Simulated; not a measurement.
## Na started in the widest void in zincblende BeTe, 65 atoms, charge +1

Theory: DFT, PBEsol, PAW, plane waves.

Command:

```sh
dft run in.yaml --threads 8 --pin off --max-ram 118750MiB --runs-dir r --events-out ev --progress --plain --backend cuda --devices 0, --max-vram 170GiB
```

The input less its lattice and atoms:

```yaml
crystal:
  symmetry: { detect: false }
kpoints:
  mp_grid: { grid: [1, 1, 1], shift: [0.25, 0.25, 0.25] }
hamiltonian:
  xc: pbesol
total_charge: 1
scf:
  occupations: { method: fermi_dirac, width: 0.01 }
relax:
  f_tol: 0.03
  max_steps: 80
  escape_saddle: false
  adjacent_minimum: "off"
output:
  forces: true
  eigenvalues: true
  populations: true
  charged_corrections: { epsilon: 9 }
```

Start:

```
Be Te Na
1.0
    11.20944    0.00000    0.00000
     0.00000   11.20944    0.00000
     0.00000    0.00000   11.20944
Be Te Na
32 32 1
Cartesian
  11.1969 0.0084 0.0128
  11.2086 11.2090 5.6380
  11.1934 5.6039 11.2077
  0.0021 5.5874 5.6259
  5.6185 11.1776 11.2023
  5.6005 0.0094 5.6295
  5.6157 5.5898 11.2067
  5.6714 5.6271 5.6020
  2.8156 2.7983 0.0176
  2.7636 2.7959 5.6486
  2.8509 8.3893 11.1849
  2.8304 8.4354 5.6070
  8.3947 2.8080 0.0119
  8.3901 2.8343 5.6041
  8.4138 8.4480 0.0055
  8.4319 8.4214 5.6291
  2.7978 11.2057 2.8354
  2.7532 0.0022 8.3926
  2.8057 5.5874 2.8039
  2.8026 5.6194 8.4149
  8.3781 11.1917 2.7983
  8.3996 0.0165 8.3864
  8.4252 5.5773 2.7932
  8.4403 5.5954 8.3859
  0.0436 2.8065 2.7959
  0.0100 2.7873 8.4127
  11.1934 8.4323 2.7906
  0.0146 8.4154 8.3911
  5.5999 2.7837 2.8163
  5.5975 2.8276 8.4069
  5.6007 8.4232 2.8299
  5.6190 8.4125 8.3988
  1.3843 1.3936 1.3709
  1.4047 1.3932 7.0425
  1.4034 6.9709 1.4305
  1.4161 7.0041 7.0274
  6.9791 1.4366 1.4196
  6.9732 1.3969 7.0237
  7.0006 7.0041 1.3779
  7.0144 7.0311 7.0023
  4.2081 4.2298 1.4315
  4.2069 4.2050 7.0024
  4.1567 9.7916 1.4242
  4.1590 9.8006 6.9908
  9.8197 4.1942 1.4008
  9.8112 4.1821 7.0104
  9.7845 9.8191 1.3918
  9.8052 9.8127 6.9789
  4.2112 1.4137 4.2297
  4.1632 1.4267 9.8189
  4.1879 6.9932 4.2027
  4.2264 7.0236 9.8336
  9.8063 1.4042 4.2138
  9.8126 1.3952 9.8306
  9.8177 6.9928 4.2197
  9.8323 6.9765 9.7974
  1.4057 4.1931 4.2160
  1.4211 4.2060 9.7859
  1.4174 9.7963 4.1775
  1.3937 9.8048 9.8218
  7.0026 4.2476 4.2212
  7.0258 4.2022 9.7894
  6.9836 9.8206 4.2483
  7.0066 9.7984 9.8172
  4.2223 4.1972 4.2235
```

Steps:

```csv
step,energy less the first (eV),largest force component (eV/Å)
start,0.000,0.897
1,-0.308,0.621
2,-0.720,0.103
3,-0.725,0.013
```

A structure on the way, about -0.31 eV from the start:

```xyz
65
Lattice="11.2094 0.0000 0.0000 0.0000 11.2094 0.0000 0.0000 0.0000 11.2094" Properties=species:S:1:pos:R:3 pbc="T T T"
Be   11.1985   11.1985    0.0004
Be   11.1535   11.1959    5.6025
Be   11.1713    5.6266   11.1887
Be   11.1603    5.6680    5.6316
Be    5.6061   11.2080   11.1889
Be    5.6639   11.1591    5.6281
Be    5.6507    5.6827   11.1994
Be    5.7152    5.6820    5.6714
Be    2.7515    2.7112   11.1352
Be    2.7254    2.7213    5.6889
Be    2.8044    8.4249   11.2053
Be    2.7678    8.4565    5.6617
Be    8.4207    2.7931   11.1935
Be    8.4722    2.7368    5.6606
Be    8.4048    8.4174   11.2024
Be    8.4139    8.4250    5.6170
Be    2.7427   11.1326    2.7363
Be    2.7863   11.1929    8.4412
Be    2.7200    5.6975    2.7023
Be    2.7200    5.6497    8.4506
Be    8.4437   11.2005    2.8035
Be    8.4242   11.2054    8.4286
Be    8.4580    5.6755    2.7698
Be    8.4200    5.6117    8.4716
Be   11.1317    2.7529    2.7600
Be   11.1888    2.8075    8.4445
Be    0.0141    8.4047    2.8127
Be   11.2000    8.4008    8.4429
Be    5.6695    2.7066    2.7066
Be    5.6482    2.7411    8.4630
Be    5.6509    8.4358    2.7362
Be    5.5983    8.4135    8.4491
Te    1.3930    1.3869    1.4300
Te    1.3303    1.3507    7.0432
Te    1.3544    7.0814    1.3059
Te    1.3778    7.0451    6.9975
Te    7.0709    1.3254    1.3524
Te    7.0419    1.3902    7.0210
Te    7.0581    7.0409    1.4299
Te    7.0665    7.0439    7.0936
Te    4.1710    4.1813    1.2477
Te    4.2129    4.2225    7.1606
Te    4.2644    9.8309    1.3659
Te    4.2364    9.8295    7.0539
Te    9.7920    4.2188    1.3920
Te    9.8136    4.2264    7.0359
Te    9.8265    9.7867    1.4172
Te    9.8140    9.7981    7.0614
Te    4.1841    1.2475    4.1754
Te    4.2544    1.3415    9.7994
Te    4.2194    7.1462    4.2070
Te    4.1832    6.9980    9.8000
Te    9.8060    1.3928    4.1976
Te    9.8043    1.3955    9.8086
Te    9.8037    7.0601    4.2041
Te    9.7786    7.0729    9.8390
Te    1.2714    4.1951    4.1983
Te    1.3686    4.2128    9.8566
Te    1.3574    9.8335    4.2579
Te    1.3891    9.7991    9.8277
Te    7.1627    4.1858    4.2144
Te    6.9916    4.2134    9.8460
Te    7.0433    9.7939    4.1621
Te    7.0211    9.8381    9.7978
Na    4.2120    4.2016    4.1930
```

End:

```xyz
65
Lattice="11.2094 0.0000 0.0000 0.0000 11.2094 0.0000 0.0000 0.0000 11.2094" Properties=species:S:1:pos:R:3 pbc="T T T"
Be   11.2032   11.2042   11.2069
Be   11.1931   11.1950    5.6028
Be   11.1945    5.5991   11.1996
Be   11.1860    5.6259    5.6300
Be    5.5967   11.1966   11.1997
Be    5.6251   11.1868    5.6305
Be    5.6251    5.6263   11.1898
Be    5.6878    5.6896    5.6950
Be    2.7765    2.7774   11.1870
Be    2.7245    2.7248    5.6862
Be    2.8039    8.4201   11.2001
Be    2.7799    8.4342    5.6322
Be    8.4186    2.8046   11.1990
Be    8.4329    2.7813    5.6310
Be    8.4085    8.4086    0.0009
Be    8.4216    8.4219    5.6040
Be    2.7755   11.1813    2.7813
Be    2.8046   11.1960    8.4234
Be    2.7228    5.6807    2.7299
Be    2.7802    5.6267    8.4374
Be    8.4190   11.1947    2.8091
Be    8.4075   11.2059    8.4133
Be    8.4318    5.6262    2.7856
Be    8.4229    5.6008    8.4265
Be   11.1822    2.7752    2.7807
Be   11.1945    2.8039    8.4231
Be   11.1946    8.4192    2.8079
Be   11.2064    8.4092    8.4126
Be    5.6809    2.7249    2.7290
Be    5.6273    2.7811    8.4364
Be    5.6272    8.4317    2.7844
Be    5.6013    8.4224    8.4272
Te    1.3967    1.3963    1.4004
Te    1.3642    1.3645    7.0495
Te    1.3654    7.0458    1.3695
Te    1.4006    7.0122    7.0171
Te    7.0454    1.3652    1.3698
Te    7.0131    1.4011    7.0164
Te    7.0128    7.0125    1.4050
Te    7.0521    7.0523    7.0569
Te    4.2018    4.2022    1.3333
Te    4.2077    4.2081    7.0873
Te    4.2057    9.8096    1.3986
Te    4.2077    9.8122    7.0228
Te    9.8093    4.2056    1.3982
Te    9.8124    4.2080    7.0225
Te    9.8101    9.8107    1.4050
Te    9.8109    9.8118    7.0163
Te    4.2008    1.3289    4.2068
Te    4.2054    1.3951    9.8137
Te    4.2076    7.0835    4.2132
Te    4.2065    7.0184    9.8161
Te    9.8088    1.3942    4.2099
Te    9.8090    1.4010    9.8140
Te    9.8116    7.0175    4.2114
Te    9.8119    7.0129    9.8164
Te    1.3275    4.2021    4.2060
Te    1.3928    4.2058    9.8140
Te    1.3927    9.8094    4.2105
Te    1.4007    9.8106    9.8138
Te    7.0816    4.2094    4.2141
Te    7.0178    4.2079    9.8162
Te    7.0169    9.8122    4.2121
Te    7.0108    9.8123    9.8176
Na    4.2058    4.2069    4.2108
```

The calculation finished and met its thresholds.

Time: 3.6 s of wall time on one NVIDIA GB200 with 8 processor threads, on a host shared with other runs; peak host memory 2 GiB.

How much energy did the relaxation gain, and which atom moved most?

0.72 eV in 3 steps, from a start with small random displacements (neighbours that lie too close to an added atom are first pushed off); atom 19 (Be) moved 0.15 Å, the median atom 0.04 Å (drift of the whole cell removed).
